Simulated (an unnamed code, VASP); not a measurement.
## LaN in two plane-wave programs

One calculation is typed for both programs; each brings its own data sets. How far apart do they land? The cell is generated by rule, not measured, and may not be a known phase. The cell is taken from a series of runs on this material, whose earlier steps may have relaxed, scaled, displaced or heated it; both programs get it as it stands.

Program: the unnamed code. Level of theory: plane waves, with VASP 6.6.1 beside it; PBEsol. Results are calculated unless marked as measured.

The structure was built from a prototype and need not be the compound's stable phase.

### 1. The structure

The structure is cubic, space group Pm-3m (No. 221). The conventional cell has a = 3.124 Å, b = 3.124 Å, c = 3.124 Å, α = 90.00°, β = 90.00°, γ = 90.00°. Nearest to La lie 8 N at 2.71 Å. Nearest to N lie 8 La at 2.71 Å. Farther neighbours and most contacts between anions are not listed.

As a file:

```cif
data_structure
_symmetry_space_group_name_H-M 'P 1'
_symmetry_Int_Tables_number 1
_cell_length_a 3.1239
_cell_length_b 3.1239
_cell_length_c 3.1239
_cell_angle_alpha 90.000
_cell_angle_beta 90.000
_cell_angle_gamma 90.000
_cell_volume 30.49
loop_
_atom_site_label
_atom_site_type_symbol
_atom_site_fract_x
_atom_site_fract_y
_atom_site_fract_z
_atom_site_occupancy
La1 La 0.00000 0.00000 0.00000 1
N2 N 0.50000 0.50000 0.50000 1
```

### 2. The unnamed code: zone-centre phonons, PBEsol

The unnamed code runs on its default PAW (the set named soft_2) files.

Second derivatives magnify differences that forces hide, and they need a tight electronic threshold.

The input, input.yaml:

```yaml
crystal:
  lattice:
    - [3.1239275038, 0.0, 0.0]
    - [0.0, 3.1239275038, 0.0]
    - [0.0, 0.0, 3.1239275038]
  atoms:
    - { symbol: La, position: [0.0, 0.0, 0.0] }
    - { symbol: "N", position: [0.5, 0.5, 0.5] }
kpoints:
  mp_grid: { grid: [12, 12, 12] }
hamiltonian:
  xc: pbesol
scf:
  occupations: { method: methfessel_paxton, width: 0.15 }
output:
  eigenvalues: true
phonons:
  method: dfpt
```

On the command line:

```console
$ dft run input.yaml --threads 4 --pin off --max-ram 7168MiB --backend cpu --events-out ev --progress --plain --runs-dir out
```

Numbers of over 12 decimals in the logs are rounded to 6 here.

Output:

```text
Engine: dft, aarch64-unknown-linux-gnu
Pseudopotentials: kind: paw
Pseudopotential: La, paw, valence charge 11, recommended cutoff 420 eV (normal), La.paw
Pseudopotential: N, paw, valence charge 5, recommended cutoff 420 eV (normal), N.paw
Functional definition: PBEsol
  exchange = pbesol_x
  correlation = pbesol_c
Crystal: 2 atoms, lattice volume = 30.486 Å³
Basis set: ecut = 420 eV, 619 PW (Γ), exchange–correlation on 48×48×48 points (8 copies of the dense FFT grid, shifted against one another)
Bands: 12, of which v1, the nominal top of the filled ones, is band 8 counted from 1 (7 counted from 0)
Symmetry: 48 space group operations
k-points: 196 of 1728 (irreducible under 8 space group operations, time reversal used)
Non-local potential: La, projectors of the file, l = 0: 3, l = 1: 2, l = 2: 2, l = 3: 3
Non-local potential: N, projectors of the file, l = 0: 2, l = 1: 2, l = 2: 1
PAW form: soft (Blöchl's): semilocal exchange-correlation on the pseudo side does not see the compensation charge
PAW frozen core: La, regenerated for the run's functional, and the local potential with it (the file was generated under x = pbe(κ = 0.804, μ = 0.219515), c = pbe(β = 0.066725))
PAW frozen core: N, regenerated for the run's functional, and the local potential with it (the file was generated under x = pbe(κ = 0.804, μ = 0.219515), c = pbe(β = 0.066725))
PAW one-centre angular grid: La, 590 points (default); XC on 64 Gauss nodes
PAW one-centre angular grid: N, 110 points (default); XC on 64 Gauss nodes
Initial density: superposition of atomic densities (neutral atoms: chi_scale 0, normalization atom), corrected by the library's trained network
Initial wavefunctions: pseudopotential atomic-orbital guess
Functional: x = pbesol(κ = 0.804, μ = 0.123457), c = pbesol(β = 0.046)
SCF iter   1: F=—  HF=-6541.477075 eV  |F-HF|=—  |Δ(HF+E_count)|=         —  Δρ=1.12e-2  dr2=3.26e-2  ethr=1.77e-3  ⟨swp⟩=3.5  Hψ=10257  notcnv=0
preconditioner: auto → none  [metal: Δε(μ)=0.091 eV  Ē_g=11.782 eV  σ=0.150 eV  W_gap=0.46  n_scr=6 (ndim 8)  ℏωp=25.2 eV  f_vac=0.000  D(μ)=0.34/eV (n_scr^D=0)  sad-step TF]
SCF iter   2: F=—  HF=-6541.471886 eV  |F-HF|=—  |Δ(HF+E_count)|=   5.19e-3  S|Δr|=    0.00e0  Δρ=4.62e-3  dr2=4.78e-3  ethr=2.04e-4  ⟨swp⟩=1.0  Hψ=3965  notcnv=0
SCF iter   3: F=—  HF=-6541.471223 eV  |F-HF|=—  |Δ(HF+E_count)|=   6.63e-4  S|Δr|=    0.00e0  Δρ=1.02e-3  dr2=2.87e-4  ethr=2.99e-5  ⟨swp⟩=2.1  Hψ=3118  notcnv=0
SCF iter   4: F=—  HF=-6541.471185 eV  |F-HF|=—  |Δ(HF+E_count)|=   3.83e-5  S|Δr|=    0.00e0  Δρ=1.18e-4  dr2=2.85e-6  ethr=1.80e-6  ⟨swp⟩=2.0  Hψ=3687  notcnv=0
SCF iter   5: F=—  HF=-6541.471185 eV  |F-HF|=—  |Δ(HF+E_count)|=   2.61e-7  S|Δr|=    0.00e0  Δρ=1.71e-5  dr2=3.87e-8  ethr=1.78e-8  ⟨swp⟩=2.6  Hψ=3518  notcnv=0
SCF iter   6: F=—  HF=-6541.471185 eV  |F-HF|=—  |Δ(HF+E_count)|=   4.14e-7  S|Δr|=    0.00e0  Δρ=2.87e-6  dr2=1.41e-9  ethr=2.42e-10  ⟨swp⟩=2.4  Hψ=3834  notcnv=0
SCF iter   7: F=-6541.471185 eV  HF=-6541.471185 eV  |F-HF|=3.64e-12  |Δ(HF+E_count)|=  1.52e-10  S|Δr|=    0.00e0  Δρ=2.30e-7  dr2=4.22e-12  ethr=1.00e-12  ⟨swp⟩=5.4  Hψ=11430  notcnv=0
SCF 1 converged in 7 iterations: F = -6541.471185 eV  dr2 = 4.22e-12
  greatest PAW one-centre occupation: 0.971 electrons in one spin orbital (limit 2), on the La atom at site 0 (counted from 0), in its partial waves of l = 0
DFPT response loops at Γ: preconditioner auto → Kerker (q_TF=auto, 2.450 Å⁻¹) (partly filled bands, converged f_vac=0.000); β = 1.00, the filter's whole step (`scf.mixing.beta` (0.50) is not read by the response loops under this deck's `scf.mixing.preconditioner`; to damp them name `kerker` or `kerker_dos`, under which they read `scf.mixing.beta`, and type it under 1.00, their step now; both keys bind the ground state too); Broyden in place of MSR1
SCF converged after 7 iterations
Stability not checked: this state was not tested for a lower state beside it, because cold or Methfessel-Paxton smearing, or corrected tetrahedra, fill the levels in a way that the test cannot read (fill_not_monotonic; see scf.lower_state_search)
Free energy (F): -6541.471185 eV
Harris-Foulkes:  -6541.471185 eV  (|F-HF|=3.64e-12)
Internal energy: -6541.472608 eV  (E = F + TS)
E sigma→0 (E₀):  -6541.471540 eV
Entropy (-TS):   0.001424 eV (0.712 meV/atom)
Fermi energy:    14.921077 eV
--- Per-component energies (eV) ---
  E_band       = 50.975437
  E_kinetic    = 323.447248
  E_local      = -293.873243  (includes V_loc(G=0)·N_el)
  E_nonlocal   = 145.008428
  E_hartree    = 93.558114
  E_xc         = -199.423980
  E_vxc        = -225.376360  (∫ρ·V_xc dr)
  E_paw        = -5452.353807  (= ΣΔE_a)
  E_vpaw       = -85.346962  (= ΣTr[D̂ρ^β])
  E_aug_tail   = 0.000086  (compensation charges beyond the density's cutoff)
  E_ewald      = -1158.033062
  E_core_change = 0.197608  (= ΣΔE_core)
  E_smearing   = 0.001424  (= −TS)
  E_closure    = -0.000000  (closes the sum)
  Σ components = -6541.471185   (vs F -6541.471185, Δ=0.00e0)
--- Band table (eV; the first three rows and the last of 196) ---
  k-point 0: bands = [... 4 lower, 2.5509, 14.2705, 14.2705, 15.1919, 15.1919, 15.1919, 18.2660, 18.2660]
  k-point 1: bands = [... 4 lower, 2.8653, 14.3280, 14.3415, 15.1119, 15.1119, 15.1761, 18.2300, 18.2748]
  k-point 2: bands = [... 4 lower, 3.4030, 13.8504, 14.4947, 14.8840, 14.8840, 15.8660, 18.1218, 18.3019]
  k-point 195: bands = [... 4 lower, 3.5976, 10.4495, 10.4495, 10.4495, 18.4435, 18.4435, 18.4435, 18.9011]
--- Phonons (Γ-DFPT): 2 representative perturbations + reference, on 196 of 1728 k-points (Σ response iterations 6) ---
  k mesh reduced under 8 symmetry operations, with k and −k counted as one. Each operation leaves every solved perturbation unchanged. A smaller set is not used because it would not reduce the number of displacements times k-points to solve
  ASR residual: 3.243e-4 → 0.000e0 eV/Å²; symmetrization residual: 1.930e-7 eV/Å²
  ASR residual per site (eV/Å²): 3.24e-4 3.45e-5
  Γ frequencies (cm⁻¹): -287.42 -287.42 -287.42 0.00 0.00 0.00
  non-analytic LO–TO correction: not included (Born effective charges unavailable; polar crystals: no LO–TO splitting at Γ)
```

It took 9.7 s on 4 threads of Arm Neoverse N1, shared host.

(Continued in part 2 of 2.)

[Lines on the potential files, build, host, timing and source positions are cut from VASP's logs without a mark.]

[Logs are printed without paths, hosts, clocks, repeated set-up lines and the standing remarks that a program may print on its own settings, such as how far it seeks lower states.]

[Hosts, paths, dates, database ids (printed as entryN), source tags and the programs' standing remarks are cut or masked in the printed files.]

[VASP runs that did not converge can be left out without a line of their own.]
